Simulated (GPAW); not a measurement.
Crystal: GaF.

```
Ga F
1.0
     0.00000    2.57696    2.57696
     2.57696    0.00000    2.57696
     2.57696    2.57696    0.00000
Ga F
1 1
Direct
  0.25000 0.25000 0.25000
  0.00000 0.00000 0.00000
```

The cell was built by a generator and needn't be a form met in nature.

| Item | Value |
| --- | --- |
| Program | GPAW 26.7.0 |
| Task | relaxation of cell and atoms |
| Functional | PBE |
| Potentials or basis | GPAW PAW data sets (gpaw-data 1.2.1) |
| Cutoff | 800 eV |
| Basis | pw |
| k mesh | 9 × 9 × 9 |
| Occupations | fermi-dirac, width 0.05 eV |
| Spin | no spin polarisation |

At the start: pressure 12.9 GPa; volume 17.11 Å³/atom.

Question: Where does the relaxation end?

Answer: Over 5 steps the energy falls by 185.8 meV/atom and the volume is 22.09 Å³/atom (+29.1 %); space group F-43m (No. 216, to 0.05 Å).

The path:
| step | energy change (eV) | largest force (eV/Å) | pressure (GPa) | volume (Å³) |
| --- | --- | --- | --- | --- |
| 1 | 0.0000 | 0.0000 | 12.86 | 34.23 |
| 2 | -0.0809 | 0.0000 | 10.71 | 35.25 |
| 3 | -0.3519 | 0.0000 | 1.59 | 42.09 |
| 4 | -0.3691 | 0.0000 | 0.32 | 43.74 |
| 5 | -0.3715 | 0.0000 | 0.02 | 44.19 |

Final structure:
```
Ga F
1.0
     0.00000    2.80597    2.80597
     2.80597    0.00000    2.80597
     2.80597    2.80597    0.00000
Ga F
1 1
Direct
  0.25000 0.25000 0.25000
  0.00000 0.00000 0.00000
```

Caveat: the data sets keep Ga 3d, Li 1s and Be 1s frozen, and some such compounds lay over 1.5 % in volume off other programs; the real-space grid changes only in steps as the cell moves; the volume moved by over 15 % at a fixed basis, so the end points are rough.

Cost: the PBE cell relaxation behind this (2 atoms in its input) took 73 s on one thread of Arm Neoverse V2. The host was shared with other jobs, which can slow a run.
